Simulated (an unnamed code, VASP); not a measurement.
**TlH: VASP beside the unnamed code**

```
Tl H
1.0
     0.00000    2.78707    2.78707
     2.78707    0.00000    2.78707
     2.78707    2.78707    0.00000
Tl H
1 1
Direct
  0.00000 0.00000 0.00000
  0.25000 0.25000 0.25000
```

The cell comes from a database or a generator and needn't be the stable form of this composition.

Alike in both runs: task single point; functional PBE; k mesh 6 × 6 × 6; occupations gaussian, width 0.05 eV; no spin polarisation.

|  | VASP | unnamed code |
| --- | --- | --- |
| version | VASP 6.6.1 | unnamed code |
| potentials or method | VASP PAW PBE potentials, release 64 (Tl_d, H) | scalar-relativistic, plane waves, PAW |
| plane-wave cutoff (eV) | 520 | 420 |
| valence electrons in the cell | 14 | 14 |

|  | VASP | unnamed code | unnamed code less VASP |
| --- | --- | --- | --- |
| gap on the k mesh at the Fermi level (eV) | none | none | - |
| pressure (GPa) | 0.2 | 0.2 | +0.08 |

A gap of «none» marks a metal or a gap that the smearing closes.

Spin-orbit coupling is left out, which matters for the levels of Tl.
